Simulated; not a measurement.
**In₂SbAs and its competing phases**

Method: DFT PBE, scalar-relativistic, plane waves, PAW. All cells share a 420 eV cutoff and Γ-centred k meshes spaced at most about 0.3 Å⁻¹ (about 0.25 or finer for metals, 2π included). No spin polarisation.

Energies over the elements count from the elements' standard structures at the same level, with no fitted energy shifts.

Temperature and zero-point effects are left out. These runs have no spin–orbit coupling, which can matter for Sb. The reference form of As is held partly by dispersion forces, which this level lacks.

The competitors are the elements and 6 reference phases of this chemical system (from databases or known types: In2Sb, In2SbAs, In5Sb3, InAs, InSb, SbAs), relaxed at the same level; other known phases may be missing.

The candidate was reached from: random cell.

```xyz
4
Lattice="3.8017 0.0000 0.0000 0.0000 4.9537 3.1222 0.0000 -4.9537 3.1222" Properties=species:S:1:pos:R:3 pbc="T T T"
In    1.9008   -1.7888    3.4020
In    1.9008    1.7888    3.4020
Sb    1.9008    0.0000    0.6528
As    0.0000    0.0000    4.8155
```

The lowest competing mixture at this composition:

```
phase      space group             source  share of atoms  ΔE_f (eV/atom)
 InAs  F-43m (No. 216)  Materials Project          0.5000          -0.244
 InSb  F-43m (No. 216)  Materials Project          0.5000          -0.128
```

Q: What are the hull's energy here, the candidate's formation energy and its margin?

A: The hull lies at -0.186 eV/atom, the weighted sum of the last column. The candidate has 0.110 eV/atom, which is 0.30 eV/atom above it. The candidate matches no cell in the subsets of the Crystallography Open Database and the Materials Project at hand. The margin is far too high for a likely synthesis.
